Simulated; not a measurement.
**Two states of VO₂**

```xyz
6
Lattice="4.5416 0.0000 0.0000 0.0000 4.5416 0.0000 0.0000 0.0000 2.9854" Properties=species:S:1:pos:R:3 pbc="T T T"
V     0.0000    0.0000    0.0000
V     2.2708    2.2708    1.4927
O     1.3806    1.3806    0.0000
O     3.1609    3.1609    0.0000
O     3.6514    0.8901    1.4927
O     0.8901    3.6514    1.4927
```

Method: PBE, with U_eff = 6.85 eV on V d (all-electron-ortho-atomic projectors); PAW, plane waves to 420 eV, 5×5×8 Γ-centred mesh, fermi-dirac occupations (width 0.1 eV), atoms fixed.

State A: V1 up, V2 down (collinear spin). State B: V1 up, V2 up (collinear spin).

Problem. Compare the two self-consistent states.

Solution. State B is lower by 6.2 meV an atom at zero smearing.

| state | free energy (meV/atom) | largest moment in a small sphere (μB) | net moment (μB/cell) | gap on mesh (eV) | pressure (GPa) | largest force (eV/Å) |
| --- | --- | --- | --- | --- | --- | --- |
| A | 6.2 | 0.87 | 0.00 | 1.80 | 1.3 | 0.43 |
| B | 0.0 | 0.92 | 2.00 | 1.46 | 1.4 | 0.41 |

Origin: a known structure type with other elements, at an estimated volume, so it need not be a known compound. Caveats: an odd or shifted mesh can miss the band edges, so this level's true gap may be smaller.

Run times: of two timed runs behind this (inputs of 6 atoms), the shorter took 53 s of wall time and the longer 59 s, on one thread (processor not recorded). The program was a development build.
